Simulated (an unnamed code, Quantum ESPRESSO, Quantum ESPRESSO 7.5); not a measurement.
**C2 in line between two Rh chains: ballistic transmission**

Wanted: the transmission near the Fermi level and the conductance of this junction: C2 in line between two Rh chains.

Method: plane-wave DFT, PBE, GBRV ultrasoft pseudopotentials (cross-check by the unnamed code with PAW datasets), in Quantum ESPRESSO 7.5.

### 1. The structure

The cell holds 16 atoms: 14 Rh and 2 C. Its edges and angles: a = 7.500 Å, b = 7.500 Å, c = 34.671 Å, α = 90.0°, β = 90.0°, γ = 90.0°. Regions: left lead, 7 atoms (7 Rh); channel, 2 atoms (2 C); right lead, 7 atoms (7 Rh). Vacuum lies along a and b. The structure is stacked along c, and the current runs across the ab planes.

### 2. SCF with pw.x

One periodic cell holds a stretch of lead, the junction and more lead; the atoms stay as built.

Input file scf.in:

```
&control
  prefix = 'scf'
  outdir = './out'
  pseudo_dir = './pseudo'
  calculation = 'scf'
  tprnfor = .true.
/
&system
  ibrav = 0
  nat = 16
  ntyp = 2
  ecutwfc = 34
  ecutrho = 170
  occupations = 'smearing'
  smearing = 'mv'
  degauss = 0.01
/
&electrons
  conv_thr = 1e-07
  mixing_beta = 0.25
  electron_maxstep = 120
  mixing_mode = 'local-TF'
/
ATOMIC_SPECIES
  Rh  102.9055  rh_pbe_v1.4.uspp.F.UPF
  C   12.0110  c_pbe_v1.2.uspp.F.UPF
CELL_PARAMETERS angstrom
  7.50000000000000 0.00000000000000 0.00000000000000
  0.00000000000000 7.50000000000000 0.00000000000000
  0.00000000000000 0.00000000000000 34.67140000000000
ATOMIC_POSITIONS crystal
  Rh  0.500000000000 0.500000000000 0.000000000000
  Rh  0.500000000000 0.500000000000 0.066337096281
  Rh  0.500000000000 0.500000000000 0.132674192562
  Rh  0.500000000000 0.500000000000 0.199011288843
  Rh  0.500000000000 0.500000000000 0.265348385124
  Rh  0.500000000000 0.500000000000 0.331685481405
  Rh  0.500000000000 0.500000000000 0.398022577687
  C   0.500000000000 0.500000000000 0.448949278079
  C   0.500000000000 0.500000000000 0.484713625640
  Rh  0.500000000000 0.500000000000 0.535640326032
  Rh  0.500000000000 0.500000000000 0.601977422313
  Rh  0.500000000000 0.500000000000 0.668314518595
  Rh  0.500000000000 0.500000000000 0.734651614876
  Rh  0.500000000000 0.500000000000 0.800988711157
  Rh  0.500000000000 0.500000000000 0.867325807438
  Rh  0.500000000000 0.500000000000 0.933662903719
K_POINTS automatic
  1 1 3 0 0 0
```

Run with:

```console
OMP_NUM_THREADS=1 mpirun -n 4 pw.x -nk 1 -in scf.in > scf.out
```

What it wrote:

```text
Program PWSCF v.7.5 starts
[citation notice left out]

     Parallel version (MPI & OpenMP), running on       4 processor cores
     Number of MPI processes:                 4
     Threads/MPI process:                     1

     MPI processes distributed on     1 nodes
[...]
Current dimensions of program PWSCF are:
     Max number of different atomic species (ntypx) = 10
     Max number of k-points (npk) =  40000
     Max angular momentum in pseudopotentials (lmaxx) =  4
     Message from routine setup:
     using ibrav=0 with symmetry is DISCOURAGED, use correct ibrav instead

     R & G space division:  proc/nbgrp/npool/nimage =       4
     Subspace diagonalization in iterative solution of the eigenvalue problem:
     a serial algorithm will be used

     Parallelization info
     --------------------
     sticks:   dense  smooth     PW     G-vecs:    dense   smooth      PW
     Min         677     544    138               123167    88120   11190
     Max         678     545    139               123192    88133   11203
     Sum        2709    2177    553               492699   352507   44787

     Using Slab Decomposition

     bravais-lattice index     =            0
     lattice parameter (alat)  =      14.1729  a.u.
     unit-cell volume          =   13161.0490 (a.u.)^3
     number of atoms/cell      =           16
     number of atomic types    =            2
     number of electrons       =       218.00
     number of Kohn-Sham states=          131
     kinetic-energy cutoff     =      34.0000  Ry
     charge density cutoff     =     170.0000  Ry
     scf convergence threshold =      1.0E-07
     mixing beta               =       0.2500
     number of iterations used =            8  local-TF  mixing
     Exchange-correlation= SLA  PW   PBE  PBE
                           (   1   4   3   4   0   0   0)

     celldm(1)=  14.172946  celldm(2)=   0.000000  celldm(3)=   0.000000
     celldm(4)=   0.000000  celldm(5)=   0.000000  celldm(6)=   0.000000

     crystal axes: (cart. coord. in units of alat)
               a(1) = (   1.000000   0.000000   0.000000 )
               a(2) = (   0.000000   1.000000   0.000000 )
               a(3) = (   0.000000   0.000000   4.622853 )

     reciprocal axes: (cart. coord. in units 2 pi/alat)
               b(1) = (  1.000000  0.000000  0.000000 )
               b(2) = (  0.000000  1.000000  0.000000 )
               b(3) = (  0.000000  0.000000  0.216317 )

     PseudoPot. # 1 for Rh read from file:
     ./pseudo/rh_pbe_v1.4.uspp.F.UPF
     Pseudo is Ultrasoft + core correction, Zval = 15.0
     Generated by new atomic code, or converted to UPF format
     Using radial grid of  969 points,  7 beta functions with:
                l(1) =   0
                l(2) =   0
                l(3) =   1
                l(4) =   1
                l(5) =   2
                l(6) =   2
                l(7) =   2
     Q(r) pseudized with  8 coefficients,  rinner =    1.200   1.200   1.200
                                                       1.200   1.200

     PseudoPot. # 2 for C  read from file:
     ./pseudo/c_pbe_v1.2.uspp.F.UPF
     Pseudo is Ultrasoft + core correction, Zval =  4.0
     Generated by new atomic code, or converted to UPF format
     Using radial grid of  721 points,  4 beta functions with:
                l(1) =   0
                l(2) =   0
                l(3) =   1
                l(4) =   1
     Q(r) pseudized with  8 coefficients,  rinner =    1.100   1.100   1.100

     atomic species   valence    mass     pseudopotential
     Rh               15.00   102.90550     Rh( 1.00)
     C                 4.00    12.01100     C ( 1.00)

      8 Sym. Ops. (no inversion) found

   Cartesian axes

     site n.     atom                  positions (alat units)
         1        Rh     tau(   1) = (   0.5000000   0.5000000   0.0000000  )
         2        Rh     tau(   2) = (   0.5000000   0.5000000   0.3066667  )
         3        Rh     tau(   3) = (   0.5000000   0.5000000   0.6133333  )
         4        Rh     tau(   4) = (   0.5000000   0.5000000   0.9200000  )
         5        Rh     tau(   5) = (   0.5000000   0.5000000   1.2266667  )
         6        Rh     tau(   6) = (   0.5000000   0.5000000   1.5333333  )
         7        Rh     tau(   7) = (   0.5000000   0.5000000   1.8400000  )
         8        C      tau(   8) = (   0.5000000   0.5000000   2.0754267  )
         9        C      tau(   9) = (   0.5000000   0.5000000   2.2407600  )
        10        Rh     tau(  10) = (   0.5000000   0.5000000   2.4761867  )
        11        Rh     tau(  11) = (   0.5000000   0.5000000   2.7828533  )
        12        Rh     tau(  12) = (   0.5000000   0.5000000   3.0895200  )
        13        Rh     tau(  13) = (   0.5000000   0.5000000   3.3961867  )
        14        Rh     tau(  14) = (   0.5000000   0.5000000   3.7028533  )
        15        Rh     tau(  15) = (   0.5000000   0.5000000   4.0095200  )
        16        Rh     tau(  16) = (   0.5000000   0.5000000   4.3161867  )

     number of k points=     2  Marzari-Vanderbilt smearing, width (Ry)=  0.0100
                       cart. coord. in units 2pi/alat
        k(    1) = (   0.0000000   0.0000000   0.0000000), wk =   0.6666667
        k(    2) = (   0.0000000   0.0000000   0.0721055), wk =   1.3333333

     Dense  grid:   492699 G-vectors     FFT dimensions: (  60,  60, 288)

     Smooth grid:   352507 G-vectors     FFT dimensions: (  54,  54, 243)

     Estimated max dynamical RAM per process >     821.27 MB

     Estimated total dynamical RAM >       3.21 GB

     Initial potential from superposition of free atoms

     starting charge     210.9985, renormalised to     218.0000

     negative rho (up, down):  7.740E-01 0.000E+00
     Starting wfcs are  176 randomized atomic wfcs

     total cpu time spent up to now is        4.6 secs

     per-process dynamical memory:   179.7 Mb

     Self-consistent Calculation

     iteration #  1     ecut=    34.00 Ry     beta= 0.25
     Davidson diagonalization with overlap
     ethr =  1.00E-02,  avg # of iterations =  2.0

     negative rho (up, down):  8.815E-01 0.000E+00

     total cpu time spent up to now is       15.2 secs

     total energy              =   -2415.24205499 Ry
     estimated scf accuracy    <     146.78955702 Ry

     iteration #  2     ecut=    34.00 Ry     beta= 0.25
[...]
negative rho (up, down):  9.852E-01 0.000E+00

[...]
total energy              =   -2416.17929200 Ry
     estimated scf accuracy    <       8.09194754 Ry

[...]
negative rho (up, down):  8.341E-01 0.000E+00

[...]
total energy              =   -2415.90591306 Ry
     estimated scf accuracy    <       0.04527056 Ry

     iteration # 12     ecut=    34.00 Ry     beta= 0.25
[...]
negative rho (up, down):  7.922E-01 0.000E+00

[...]
total energy              =   -2415.90265256 Ry
     estimated scf accuracy    <       0.28058418 Ry

     iteration # 13     ecut=    34.00 Ry     beta= 0.25
[...]
negative rho (up, down):  7.858E-01 0.000E+00

[...]
total energy              =   -2415.90375300 Ry
     estimated scf accuracy    <       0.01357700 Ry

     iteration # 14     ecut=    34.00 Ry     beta= 0.25
[...]
negative rho (up, down):  7.761E-01 0.000E+00

[...]
total energy              =   -2415.90351995 Ry
     estimated scf accuracy    <       0.00918225 Ry

[...]
iteration # 20     ecut=    34.00 Ry     beta= 0.25
[...]
negative rho (up, down):  7.507E-01 0.000E+00

[...]
total energy              =   -2415.90301838 Ry
     estimated scf accuracy    <       0.00055440 Ry

     iteration # 21     ecut=    34.00 Ry     beta= 0.25
[...]
negative rho (up, down):  7.509E-01 0.000E+00

[...]
total energy              =   -2415.90302524 Ry
     estimated scf accuracy    <       0.00011350 Ry

     iteration # 22     ecut=    34.00 Ry     beta= 0.25
[...]
negative rho (up, down):  7.510E-01 0.000E+00

[...]
total energy              =   -2415.90302604 Ry
     estimated scf accuracy    <       0.00001037 Ry

     iteration # 23     ecut=    34.00 Ry     beta= 0.25
[...]
negative rho (up, down):  7.510E-01 0.000E+00

[...]
total energy              =   -2415.90302882 Ry
     estimated scf accuracy    <       0.00000333 Ry

     iteration # 24     ecut=    34.00 Ry     beta= 0.25
[...]
negative rho (up, down):  7.510E-01 0.000E+00

[...]
total energy              =   -2415.90302961 Ry
     estimated scf accuracy    <       0.00000073 Ry

     iteration # 25     ecut=    34.00 Ry     beta= 0.25
[...]
negative rho (up, down):  7.510E-01 0.000E+00

[...]
total energy              =   -2415.90303084 Ry
     estimated scf accuracy    <       0.00000056 Ry

     iteration # 26     ecut=    34.00 Ry     beta= 0.25
[...]
negative rho (up, down):  7.510E-01 0.000E+00

[...]
total energy              =   -2415.90303118 Ry
     estimated scf accuracy    <       0.00000046 Ry

     iteration # 27     ecut=    34.00 Ry     beta= 0.25
[...]
negative rho (up, down):  7.510E-01 0.000E+00

[...]
End of self-consistent calculation

          k = 0.0000 0.0000 0.0000 ( 44161 PWs)   bands (ev):

   -49.9623 -49.9246 -49.8621 -49.7767 -49.6772 -49.5148 -49.3156 -49.1463
   -48.9847 -48.7896 -48.6079 -48.4881 -48.3945 -48.3394 -48.0829 -48.0829
   -48.0815 -48.0815 -48.0566 -48.0566 -48.0204 -48.0204 -47.9896 -47.9896
   -47.9818 -47.9818 -47.9628 -47.9628 -47.9357 -47.9357 -47.9319 -47.9319
   -47.9146 -47.9146 -47.8812 -47.8812 -47.8722 -47.8722 -47.8341 -47.8341
   -47.8337 -47.8337 -16.4893 -10.1237  -8.7844  -7.9884  -7.7210  -7.1674
    -6.6523  -6.6100  -6.6100  -6.2565  -6.2565  -6.1917  -6.1917  -5.8646
    -5.8646  -5.8256  -5.8256  -5.8013  -5.2377  -5.2377  -5.2206  -5.1824
    -5.1824  -4.3853  -4.3853  -4.3581  -4.3581  -4.2703  -3.8749  -3.8679
    -3.8384  -3.8304  -3.7741  -3.7676  -3.7257  -3.6750  -3.6705  -3.5832
    -3.5795  -3.5393  -3.4936  -3.4913  -3.4506  -3.4166  -3.4166  -3.3849
    -3.3849  -3.3547  -3.3535  -3.3276  -3.2211  -3.2208  -3.1252  -3.1251
    -3.1152  -3.0030  -2.9998  -2.9987  -2.8862  -2.8857  -2.8121  -2.8115
    -2.7974  -2.7648  -2.7631  -2.7629  -2.7328  -2.7312  -2.4493  -2.4154
    -2.4154  -2.4127  -2.4127  -2.3199  -2.0766  -1.9826  -1.7574  -1.6750
    -1.6652  -1.6652  -1.6344  -1.6344  -1.3348  -0.4846   0.2642   0.7063
     0.7063   0.7505   0.7506

          k = 0.0000 0.0000 0.0721 ( 44030 PWs)   bands (ev):

   -49.9618 -49.9243 -49.8618 -49.7764 -49.6775 -49.5146 -49.3151 -49.1459
   -48.9837 -48.7894 -48.6079 -48.4873 -48.3941 -48.3392 -48.0824 -48.0824
   -48.0815 -48.0815 -48.0564 -48.0564 -48.0202 -48.0202 -47.9893 -47.9893
   -47.9815 -47.9815 -47.9627 -47.9627 -47.9357 -47.9357 -47.9316 -47.9316
   -47.9147 -47.9147 -47.8808 -47.8808 -47.8719 -47.8719 -47.8340 -47.8340
   -47.8333 -47.8333 -16.4893 -10.1235  -8.7838  -8.0045  -7.6759  -7.2392
    -6.6094  -6.6094  -6.5605  -6.2783  -6.2783  -6.1321  -6.1321  -5.9962
    -5.9962  -5.9162  -5.6605  -5.6605  -5.4482  -5.4482  -5.0928  -4.9482
    -4.9482  -4.6695  -4.6695  -4.3991  -4.0595  -4.0595  -3.8741  -3.8661
    -3.8382  -3.8310  -3.7735  -3.7675  -3.7297  -3.7297  -3.6751  -3.6703
    -3.5905  -3.5820  -3.5786  -3.5392  -3.4938  -3.4920  -3.4507  -3.3531
    -3.3524  -3.3369  -3.2232  -3.2226  -3.1232  -3.1231  -3.1212  -3.1078
    -3.0652  -3.0652  -3.0015  -3.0010  -2.8844  -2.8832  -2.8141  -2.8127
    -2.8119  -2.7606  -2.7599  -2.7332  -2.7332  -2.7321  -2.7315  -2.6839
    -2.4294  -2.3594  -2.1142  -2.1142  -2.0268  -1.9798  -1.8513  -1.8513
    -1.7766  -1.7498  -1.5347  -1.5347  -1.2342  -0.5737   0.3502   0.6329
     0.6330   0.8932   0.8933

     the Fermi energy is    -2.6986 ev

!    total energy              =   -2415.90303118 Ry
     estimated scf accuracy    <       0.00000008 Ry
     smearing contrib. (-TS)   =      -0.00331959 Ry
     internal energy E=F+TS    =   -2415.89971159 Ry

     The total energy is F=E-TS. E is the sum of the following terms:
     one-electron contribution =   -3357.96186093 Ry
     hartree contribution      =    1694.19179454 Ry
     xc contribution           =    -424.04585015 Ry
     ewald contribution        =    -328.08379505 Ry

     convergence has been achieved in  27 iterations

     negative rho (up, down):  7.510E-01 0.000E+00

     Forces acting on atoms (cartesian axes, Ry/au):

     atom    1 type  1   force =     0.00000000    0.00000000   -0.00077179
     atom    2 type  1   force =     0.00000000    0.00000000   -0.00287337
     atom    3 type  1   force =     0.00000000    0.00000000    0.00717517
     atom    4 type  1   force =     0.00000000    0.00000000    0.00245523
     atom    5 type  1   force =     0.00000000    0.00000000   -0.02164125
     atom    6 type  1   force =     0.00000000    0.00000000    0.00753587
     atom    7 type  1   force =     0.00000000    0.00000000   -0.09846943
     atom    8 type  2   force =     0.00000000    0.00000000   -0.10055991
     atom    9 type  2   force =     0.00000000    0.00000000    0.10048739
     atom   10 type  1   force =     0.00000000    0.00000000    0.09847755
     atom   11 type  1   force =     0.00000000    0.00000000   -0.00753099
     atom   12 type  1   force =     0.00000000    0.00000000    0.02164331
     atom   13 type  1   force =     0.00000000    0.00000000   -0.00245952
     atom   14 type  1   force =     0.00000000    0.00000000   -0.00717191
     atom   15 type  1   force =     0.00000000    0.00000000    0.00289397
     atom   16 type  1   force =     0.00000000    0.00000000    0.00080967

     Total force =     0.201958     Total SCF correction =     0.000763

[...]
=------------------------------------------------------------------------------=
   JOB DONE.
=------------------------------------------------------------------------------=
```

It took 4.1 min on 4 MPI ranks of Arm Neoverse V2, shared host; peak memory 3.2 GiB.

This step gave:

| Property | Result |
| --- | --- |
| free energy | -32870.0353 eV |
| Fermi energy | -2.699 eV |

The program's own clock; routines nest. Time by routine:

| routine | wall time (s) | calls |
| --- | --- | --- |
| PWSCF | 244.6 | 1 |
| electrons | 237.5 | 1 |
| c_bands | 160.8 | 27 |
| cegterg | 157 | 54 |
| h_psi | 94.94 | 162 |
| fftw | 68.66 | 36864 |
| vloc_psi | 59 | 162 |
| sum_band | 42.01 | 27 |
| calbec | 26.96 | 224 |
| newd | 18.37 | 28 |
| add_vuspsi | 17.63 | 162 |
| s_psi | 17.62 | 162 |
| h_psi:calbec | 17.5 | 162 |
| mix_rho | 14.56 | 27 |

The run needed 27 iterations to bring the estimated error under 1e-07 Ry; the largest force on any atom, held or free, is 2.59 eV/Å.

(Continued in part 2 of 4.)

[Logs are printed without paths, hosts, clocks, repeated set-up lines and the standing remarks that a program may print on its own settings, such as how far it seeks lower states.]

[Hosts, paths, dates, database ids (printed as entryN), source tags and the programs' standing remarks are cut or masked in the printed files.]

[Maps of the electrostatic potential energy from the unnamed code leave out the sawtooth potential of an applied field or a dipole correction, so their vacuum need not be flat; planar profiles and work functions include it.]
